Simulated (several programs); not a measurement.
# Many methods on one cell: GaBi (honeycomb monolayer)

GaBi (honeycomb monolayer), relaxed with r2SCAN in the unnamed code, was computed with several methods. In-plane lattice: a = 4.460 Å, b = 4.460 Å, γ = 120.0°; thickness between the outer nuclei 0.77 Å. Ga is surrounded by 3 Bi at 2.69 Å; Bi is surrounded by 3 Ga at 2.69 Å. The structure was generated, not taken from experiment, and needn't be the ground state; spin polarisation is off.

```yaml
crystal:
  lattice:
    - [4.45970, 0.00000, 0.00000]
    - [-2.22985, 3.86222, 0.00000]
    - [0.00000, 0.00000, 24.60000]
  atoms:
    - { symbol: Ga, position: [0.33333, 0.66667, 0.31775] }
    - { symbol: Bi, position: [0.66667, 0.33333, 0.34892] }
```
Periodic in the plane only; c spans the vacuum.

Gaps and times are for a single point on this cell. Times are rough, from shared hosts (AMD EPYC 7R13 Processor; Arm Neoverse V1; NVIDIA H100 80GB HBM3), and each method has its own mesh and cell size. PM6 (MOPAC), PM7 (MOPAC), GFN1-xTB (tblite), GFN2-xTB (tblite) treat a cluster of cells at its zone centre, which samples few k points: where these miss a band edge, the gap comes out too large for that reason alone. Gaps from k meshes are read at a limited set of points (mesh, symmetry points, PBE's band edges), so each method's own least gap may be somewhat smaller. xTB and the PM methods were fitted mostly to molecules, and can miss a solid's gap by electronvolts. Minimal bases can be far off for gaps. Times of the plane-wave ladder aren't listed, since it ran on unlike processors and cards. GLLB-SC's gap includes the derivative discontinuity. d marks a direct gap, i an indirect one (no mark: not told apart).

| method | kind | gap (eV) | atoms computed | processor time |
| --- | --- | --- | --- | --- |
| PM6 (MOPAC) | semi-empirical | 4.14 | cluster | – |
| GFN1-xTB (tblite) | tight binding | 0.65 | cluster | – |
| GFN2-xTB (tblite) | tight binding | 1.10 | cluster | – |
| PM7 (MOPAC) | semi-empirical | 2.82 | cluster | – |
| light PBE (260 eV and a coarse mesh) | light plane-wave | 0.11 d | 2 | 4.3 s |
| PBE/single zeta (GPAW) | small basis | 0.18 i | 2 | – |
| LDA | semilocal | 0.07 d | 2 | – |
| PBE | semilocal | 0.16 d | 2 | – |
| PBE+SOC | semilocal | 0.16 d | 2 | – |
| r2SCAN | semilocal | 0.44 d | 2 | – |
| r2SCANh | hybrid | 0.81 d | 2 | – |
| PBE0 | hybrid | 1.22 d | 2 | – |
| HSE06 | hybrid | 0.68 d | 2 | – |
| Hartree-Fock | exact exchange | 5.37 d | 2 | – |
| GLLB-SC (GPAW) | model potential | 0.44 | 2 | – |
| HSE06+SOC | hybrid | 0.21 d | 2 | – |

Against HSE06 (0.68 eV) and with closed or daggered gaps left aside, the nearest gap at the points sampled is that of GFN1-xTB (tblite) (-0.03 eV) and the farthest that of Hartree-Fock (+4.69 eV). HSE06 is only a yardstick of convenience, and nearness to it can be luck.

Only the rows marked +SOC include spin-orbit coupling.
